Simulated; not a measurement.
Method: DFT PBE, scalar-relativistic, plane waves, PAW. All cells share a 420 eV cutoff and Γ-centred k meshes spaced about 0.3 Å⁻¹ or finer (0.25 for metals, 2π included). No spin polarisation.

These relaxed cells of LaLu2N3 all derive from the rock-salt structure, more or less distorted, and differ in how La and Lu are arranged on its sites.

Cell 1.

```xyz
6
Lattice="3.4828 0.0000 0.0000 -1.7414 3.0162 0.0000 0.0000 0.0000 8.6265" Properties=species:S:1:pos:R:3 pbc="T T T"
La    0.0000    0.0000    0.0000
Lu    1.7414    1.0054    5.6669
Lu    0.0000    2.0108    2.9596
N     0.0000    0.0000    4.3133
N     1.7414    1.0054    1.6125
N     0.0000    2.0108    7.0140
```

Cell 2.

```xyz
6
Lattice="-1.7593 1.7593 7.4696 1.7593 -1.7593 7.4696 1.7593 1.7593 -7.4696" Properties=species:S:1:pos:R:3 pbc="T T T"
La    0.0000    0.0000    0.0000
Lu    0.0000    0.0000   10.0488
Lu    0.0000    0.0000    4.8903
N     0.0000    0.0000    7.4696
N     0.0000    0.0000   12.3301
N     0.0000    0.0000    2.6090
```

Cell 3.

```xyz
12
Lattice="3.0315 -5.2580 0.0000 3.0315 5.2580 0.0000 -2.0146 0.0000 5.7270" Properties=species:S:1:pos:R:3 pbc="T T T"
La    3.0315    3.4978    0.0000
La    3.0315   -3.4978    0.0000
Lu   -1.0073    0.0000    2.8635
Lu    2.0243    1.7051    2.8635
Lu    2.0243   -1.7051    2.8635
Lu    3.0315    0.0000    0.0000
N     3.9982    1.6725    1.5135
N     0.0503    1.6725    4.2135
N     0.0503   -1.6725    4.2135
N     3.9982   -1.6725    1.5135
N     2.9470    0.0000    4.2234
N     1.1015    0.0000    1.5037
```

Cell 4.

```xyz
6
Lattice="-1.7386 2.4885 5.2919 1.7386 -2.4885 5.2919 1.7386 2.4885 -5.2919" Properties=species:S:1:pos:R:3 pbc="T T T"
La    0.0000    0.0000    0.0000
Lu    0.0000    0.0000    3.4977
Lu    0.0000    0.0000    7.0861
N     0.0000    2.4885    0.0000
N     0.0000    2.4885    3.3763
N     1.7386    0.0000    1.9156
```

**Question.** Rank the orderings by energy per atom.

**Answer.** Cell 1 (P-3m1) is lowest; cell 3 (C2/m) lies 13 meV/atom higher, cell 4 (Immm) lies 25 meV/atom higher and cell 2 (I4/mmm) lies 50 meV/atom higher. Cell 1, 15.1 Å³/atom, no gap on its mesh: around La lie 6 N at 2.58 Å, 6 La at 3.48 Å and 6 Lu at 3.58 Å; around Lu lie 6 N at 2.42 Å, 9 Lu at 3.37–3.48 Å and 3 La at 3.58 Å; N on a site of symmetry -3m has 6 Lu at 2.42 Å; around N on a site of symmetry 3m lie 3 Lu at 2.42 Å and 3 La at 2.58 Å. Cell 3, 15.2 Å³/atom, gap 0.11 eV on its mesh: La is surrounded by 6 N at 2.56 Å, 3 La at 3.49–3.52 Å and 9 Lu at 3.50–3.53 Å; around Lu on a site of symmetry 2/m lie 6 N at 2.40–2.51 Å, 8 Lu at 3.48–3.55 Å and 4 La at 3.51 Å; Lu on a site of symmetry 2 has 4 N at 2.37–2.39 Å, 2 N at 2.54 Å, 8 Lu at 3.41–3.55 Å and 4 La at 3.51–3.53 Å; N on a site of symmetry 1 is surrounded by 4 Lu at 2.39–2.54 Å and 2 La at 2.56 Å; 2 more sites not described. Cell 4, 15.3 Å³/atom, no gap on its mesh: La is surrounded by 6 N at 2.49–2.59 Å, 2 La at 3.48 Å and 10 Lu at 3.50–3.53 Å; Lu is surrounded by 6 N at 2.35–2.50 Å, 7 Lu at 3.48–3.59 Å and 5 La at 3.50–3.53 Å; around N on a site of symmetry mmm lie 2 La at 2.49 Å and 4 Lu at 2.50 Å; N on a site of symmetry mm2 is surrounded by 4 Lu at 2.35–2.49 Å and 2 La at 2.59 Å. Cell 2, 15.4 Å³/atom, no gap on its mesh: around La lie 6 N at 2.49–2.61 Å, 4 La at 3.52 Å and 8 Lu at 3.58 Å; Lu has 1 N at 2.28 Å, 5 N at 2.49–2.58 Å, 8 Lu at 3.40–3.52 Å and 4 La at 3.58 Å; N on a site of symmetry 4/mmm is surrounded by 4 La at 2.49 Å and 2 Lu at 2.58 Å; N on a site of symmetry 4mm is surrounded by 1 Lu at 2.28 Å, 4 Lu at 2.49 Å and 1 La at 2.61 Å.

The k mesh leaves some 4 meV/atom of noise in the energy of each metallic cell. Kohn–Sham gaps at this level usually fall short of measured ones. The zero gap of P-3m1, Immm may come from the functional, which often closes small gaps, or the cell may be a true semimetal. Small gaps are read on the mesh alone, and bands can cross between its points. With atoms moved at random, cell 1 came back. Cell 2, cell 3 and cell 4 had no clear such test and can be saddle points. Other orderings may lie lower. Some candidate types were left out of the draw beforehand, so a known form may be missing.

Wall times, where recorded: PBE phonon run, 9.3 min on 3 threads; PBE cell relaxation (4 runs, 6 to 12 atoms), 2.7 to 19 min each on one thread. They ran on Intel Xeon at 2.7 GHz. Launch command of the longest: `dft run input.yaml --threads 1 --pin off --max-ram 2560MiB --backend cpu --events-out ev --progress --plain --runs-dir out`. Each time covers all that its run computed. The hosts were shared, so the times are rough. The program was a development build.
